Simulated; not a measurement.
Theory: DFT PBE, scalar-relativistic, plane waves, PAW. All cells share a 420 eV cutoff and Γ-centred k meshes spaced at most about 0.3 Å⁻¹ (about 0.25 or finer for metals, 2π included). No spin polarisation.

All energies are static (0 K, no zero-point motion).

Compare these two cells of Li2W, each relaxed at this level.

A.

```
Li W
1.0
     2.18257   -1.48094    0.00000
     2.18257    1.48094    0.00000
    -2.12496    0.00000    7.51611
Li W
2 1
Direct
  0.84429 0.84429 0.67911
  0.15571 0.15571 0.32089
  0.50000 0.50000 0.00000
```

B.

```
Li W
1.0
     2.72497    0.00000    0.00000
    -1.36249    2.35989    0.00000
     0.00000    0.00000    7.66804
Li W
2 1
Direct
  0.33333 0.66667 0.81636
  0.33333 0.66667 0.18364
  0.00000 0.00000 0.50000
```

Question: Which is lower in energy, and by how much?

Answer: A is lower, by 25 meV/atom. A has space group C2/m (No. 12), 16.2 Å³/atom and no gap on its mesh; B has space group P-6m2 (No. 187), 16.4 Å³/atom and no gap. Counting all near atoms (those within 1.25 times the shortest distance at each site), A has Li 12, W 14 and B has Li 10, W 12. Even the lower one lies +0.35 eV/atom against the reference forms of the elements (uncorrected), so neither is stable at this level. In A, Li is surrounded by 4 Li at 2.64 Å, 2 W at 2.83 Å, 4 Li at 2.96–3.07 Å and 2 W at 3.25 Å; W is surrounded by 4 W at 2.64 Å, 4 Li at 2.83 Å, 2 W at 2.96 Å and 4 Li at 3.25 Å. In B, Li has 7 Li at 2.72–2.82 Å and 3 W at 2.89 Å; W is surrounded by 6 W at 2.72 Å and 6 Li at 2.89 Å. Origin: A, invented, then shaken at random and relaxed again; B, invented. Shaken at random and relaxed again, B falls into A, 25 meV/atom lower, so it is a saddle point or a shallow minimum.

For metals, differences of a few meV/atom aren't resolved. Spin–orbit coupling, which can matter for W, is left out. Cells without such a test can be saddle points.
